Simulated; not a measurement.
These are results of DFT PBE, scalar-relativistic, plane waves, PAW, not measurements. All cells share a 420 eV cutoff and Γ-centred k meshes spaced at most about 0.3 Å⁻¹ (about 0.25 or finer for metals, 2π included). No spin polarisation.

These are static total energies at zero pressure.

Two relaxed structures of In₃Ga₂N₅:

A.

```yaml
crystal:
  lattice:
    - [-1.61678, 1.61678, 11.36565]
    - [1.61678, -1.61678, 11.36565]
    - [1.61678, 1.61678, -11.36565]
  atoms:
    - { symbol: In, position: [0.00000, 0.00000, 0.00000] }
    - { symbol: In, position: [0.19669, 0.19669, 0.00000] }
    - { symbol: In, position: [0.80331, 0.80331, 0.00000] }
    - { symbol: Ga, position: [0.59821, 0.59821, 0.00000] }
    - { symbol: Ga, position: [0.40179, 0.40179, 0.00000] }
    - { symbol: N, position: [0.90150, 0.90150, 0.00000] }
    - { symbol: N, position: [0.50000, 0.50000, 0.00000] }
    - { symbol: N, position: [0.09850, 0.09850, 0.00000] }
    - { symbol: N, position: [0.69431, 0.69431, 0.00000] }
    - { symbol: N, position: [0.30569, 0.30569, 0.00000] }
```

B.

```yaml
crystal:
  lattice:
    - [-1.60381, 2.28603, 8.05461]
    - [1.60381, -2.28603, 8.05461]
    - [1.60381, 2.28603, -8.05461]
  atoms:
    - { symbol: In, position: [0.30114, 0.80114, 0.50000] }
    - { symbol: In, position: [0.50000, 0.00000, 0.50000] }
    - { symbol: In, position: [0.69886, 0.19886, 0.50000] }
    - { symbol: Ga, position: [0.90184, 0.40184, 0.50000] }
    - { symbol: Ga, position: [0.09816, 0.59816, 0.50000] }
    - { symbol: N, position: [0.18935, 0.18935, 0.00000] }
    - { symbol: N, position: [0.39945, 0.39945, 0.00000] }
    - { symbol: N, position: [0.60055, 0.60055, 0.00000] }
    - { symbol: N, position: [0.81065, 0.81065, 0.00000] }
    - { symbol: N, position: [0.00000, 0.00000, 0.00000] }
```

**Question.** Which would you expect to be lower, and how large is the difference?

**Answer.** B is lower, by 12 meV/atom. A has In and Ga ordered on rock salt sites, space group I4/mmm (No. 139), 11.9 Å³/atom and no gap on its mesh; B has In and Ga ordered on rock salt sites, space group Immm (No. 71), 11.8 Å³/atom and no gap. Even the lower one lies +0.29 eV/atom against the reference forms of the elements (uncorrected), so neither is stable at this level. In A, around In on a site of symmetry 4/mmm lie 6 N at 2.24–2.29 Å; Ga is surrounded by 6 N at 2.18–2.29 Å; around N on a site of symmetry 4mm lie 2 In at 2.23–2.24 Å and 4 Ga at 2.29 Å; 3 more sites not described. In B, around In on a site of symmetry mm2 lie 6 N at 2.25–2.41 Å; around Ga lie 6 N at 2.17–2.29 Å; N on a site of symmetry mm2 is surrounded by 2 Ga at 2.17 Å and 4 In at 2.29–2.41 Å; 3 more sites not described. Both come from invented guesses.

The k mesh leaves some 4 meV/atom of noise in the energy of each metallic cell. The zero gap of I4/mmm, Immm may come from the functional, which often closes small gaps. Cells relaxed within their symmetry can be saddle points.
